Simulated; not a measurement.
The calculation used an electronic-structure code, DFT PBE, scalar-relativistic, plane waves, PAW. Settings: cutoff 420 eV, Γ-centred meshes spaced at most about 0.3 Å⁻¹, and about 0.25 Å⁻¹ or finer for metals (2π included), Gaussian smearing. No spin polarisation.

All energies are static (0 K, no zero-point motion).

Two relaxed structures of Ta3BiO3:

A. Space group P4mm (No. 99), tetragonal, a = 3.650 Å, c = 10.093 Å. Ta on its first site has 1 O at 2.36 Å, 4 Ta at 2.79 Å and 4 Bi at 3.21 Å; around Ta on its second site lie 5 O at 1.90–1.91 Å; Ta on its third site is surrounded by 4 Ta at 2.79 Å, 4 O at 2.88 Å and 1 Bi at 2.98 Å; Bi has 1 Ta at 2.98 Å, 4 Ta at 3.21 Å, 4 Bi at 3.65 Å and 4 O at 3.83 Å; O on a site of symmetry 2mm is surrounded by 2 Ta at 1.91 Å, 4 O at 2.58 Å, 2 O at 3.06 Å, 4 O at 3.65 Å and 2 Bi at 3.83 Å; 1 more site not described.

B. Space group P1 (No. 1), triclinic, a = 5.101 Å, b = 5.156 Å, c = 5.388 Å, α = 63.1°, β = 70.1°, γ = 67.6°. Ta on its first site is surrounded by 3 O at 2.08–2.12 Å, 1 Ta at 2.83 Å, 3 Ta at 3.04–3.07 Å and 3 Bi at 3.05–3.20 Å; Ta on its second site has 3 O at 1.98–2.01 Å, 3 Ta at 2.83–3.06 Å, 1 Bi at 2.91 Å, 1 O at 3.18 Å, 1 Bi at 3.23 Å and 1 Ta at 3.25 Å; around Ta on its third site lie 3 O at 2.02–2.15 Å, 3 Ta at 2.92–3.07 Å, 3 Bi at 3.15–3.31 Å and 1 Ta at 3.25 Å; around Bi lie 8 Ta at 2.91–3.31 Å and 8 O at 2.92–3.33 Å; O on its first site has 3 Ta at 2.01–2.08 Å, 2 O at 2.57–2.64 Å, 1 Bi at 2.92 Å, 1 Bi at 3.10 Å and 1 Bi at 3.33 Å; 2 more sites not described.

Problem. Which form is favoured at zero pressure, and by what margin per atom?

Solution. B is lower, by 136 meV/atom. A has space group P4mm (No. 99), 19.2 Å³/atom and no gap on its mesh; B has space group P1 (No. 1), 16.3 Å³/atom and no gap. Counting O atoms around Bi and Ta (those within 1.25 times the shortest such distance or 1.15 times the sum of covalent radii, 1.27 where that leaves under three; the shortest distance is added where it exceeds 1.18 times the sum of covalent radii; a slash parts the counts of unlike sites), A has Ta 1/4 from 2.9 Å/5, Bi 4 from 3.8 Å and B has Ta 3, Bi 8 from 2.9 Å. Both come from invented guesses. The lowest form computed isn't among them: it has space group Cm (No. 8), 17.5 Å³/atom and lies 103 meV/atom below the best shown.

Weakly bound directions are ill-defined at this level, which has no dispersion term (P4mm), and this can change margins and order among such cells. These runs have no spin–orbit coupling, which can matter for Bi and Ta. Cells relaxed within their symmetry can be saddle points. Some types were kept out of the candidates beforehand, so the set may lack a known form.
